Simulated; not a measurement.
The calculation used DFT PBE, scalar-relativistic, plane waves, PAW. Settings: cutoff 420 eV, Γ-centred meshes spaced at most about 0.3 Å⁻¹, and about 0.25 Å⁻¹ or finer for metals (2π included), Gaussian smearing. No spin polarisation.

Temperature and zero-point effects are left out.

Compare these two cells of CsBe3Ag, each relaxed at this level.

A.

Space group P4/mmm (No. 123). a = 4.436 Å, b = 4.436 Å, c = 6.949 Å, α = 90.00°, β = 90.00°, γ = 90.00°
| atom | site | symmetry | x | y | z |
| --- | --- | --- | --- | --- | --- |
| Cs | 1a | 4/mmm | 0.0000 | 0.0000 | 0.0000 |
| Be | 2e | mmm. | 0.0000 | 0.5000 | 0.5000 |
| Be | 1d | 4/mmm | 0.5000 | 0.5000 | 0.5000 |
| Ag | 1b | 4/mmm | 0.0000 | 0.0000 | 0.5000 |

B.

Space group Pm-3m (No. 221). a = 4.719 Å, b = 4.719 Å, c = 4.719 Å, α = 90.00°, β = 90.00°, γ = 90.00°
```json
{"atom": "Cs", "site": "1b", "symmetry": "m-3m", "x": "0.5000", "y": "0.5000", "z": "0.5000"}
{"atom": "Be", "site": "3d", "symmetry": "4/mm.m", "x": "0.5000", "y": "0.0000", "z": "0.0000"}
{"atom": "Ag", "site": "1a", "symmetry": "m-3m", "x": "0.0000", "y": "0.0000", "z": "0.0000"}
```

Question: Which form is favoured at zero pressure, and by what margin per atom?

Answer: A is lower, by 257 meV/atom. A has space group P4/mmm (No. 123), 27.3 Å³/atom and no gap on its mesh; B has the antiperovskite type, space group Pm-3m (No. 221), 21.0 Å³/atom and no gap. Counting all near atoms (those within 1.25 times the shortest distance at each site; a plus sign parts nearer from farther groups), A has Cs 2+8, Be 4, Ag 4 and B has Cs 12+8, Be 2, Ag 6. The lower one is the more open, so pressure narrows the difference. Even the lower one lies +0.62 eV/atom against the reference forms of the elements (uncorrected), so neither is stable at this level. In A, around Cs lie 2 Ag at 3.47 Å, 8 Be at 4.12 Å and 4 Cs at 4.44 Å; around Be on a site of symmetry mmm lie 2 Ag at 2.22 Å and 2 Be at 2.22 Å; Ag has 4 Be at 2.22 Å, 4 Be at 3.14 Å and 2 Cs at 3.47 Å; 1 more site not described. In B, around Cs lie 12 Be at 3.34 Å, 8 Ag at 4.09 Å and 6 Cs at 4.72 Å; Be has 2 Ag at 2.36 Å, 4 Cs at 3.34 Å and 8 Be at 3.34 Å; Ag has 6 Be at 2.36 Å and 8 Cs at 4.09 Å. Both come from invented guesses. Shaken at random and relaxed again, B came back.

Cells without such a test can be saddle points.
